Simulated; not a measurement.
Field gradients at the nuclei in SnS2 under strain

The cell is a structure deposited in the COD, relaxed with PBE at fixed cell and then changed (z stretched by 1 %, ions relaxed).

```xyz
3
Lattice="3.6050 0.0000 0.0000 -1.8025 3.1220 0.0000 0.0000 0.0000 5.5146" Properties=species:S:1:pos:R:3 pbc="T T T"
Sn    0.0000    0.0000    0.0000
S     1.8025    1.0407    4.0303
S     0.0000    2.0813    1.4843
```

Atoms are numbered from 1 in the order listed; like atoms form one site, named after its first atom.

Method: Kohn–Sham DFT, PBE, plane waves and PAW, scalar-relativistic, 420 eV cutoff, Γ-centred 14×14×8 k-points, Fermi–Dirac smearing 0.02 eV.

C_Q = eQV_zz/h, which is 24.18 MHz for Q = 1 b and V_zz = 10²¹ V/m²; η = (V_xx − V_yy)/V_zz. ν_Q = 3|C_Q|/[2I(2I − 1)].

³³S: I = 3/2, Q = -69.40 mb. Quadrupole moments are those of Pyykkö's year-2017 table.

(1) Which values are expected at the nuclei?

## Answers

(1) 

```tsv
site	atoms (order as listed)	first shell	C_Q (MHz)	η	ν_Q (MHz)
S	2, 3	3 Sn at 2.56 Å	5.62	0.00	2.81
```

An axis of threefold or higher order runs through S, so V_zz lies along it and η is zero.

Sn has no stable isotope with a ground-state quadrupole moment in the table, so these sites are left out.

Without spin–orbit coupling (the program notes it for Sn) the gradients can shift by some per cent, and by up to a factor of two, as the program warns. At this changed cell the PBE pressure is 7 GPa.

Run time: the run behind this (3 atoms in its input) took 14 s of wall time on one thread of Intel Xeon 6975P-C (Granite Rapids), with a peak memory of 0.57 GiB. The command was `dft run input.yaml --threads 1 --pin off --max-ram 3072MiB --backend cpu --events-out ev --progress --plain --runs-dir out`. The host was shared with other jobs. The program was a development build.
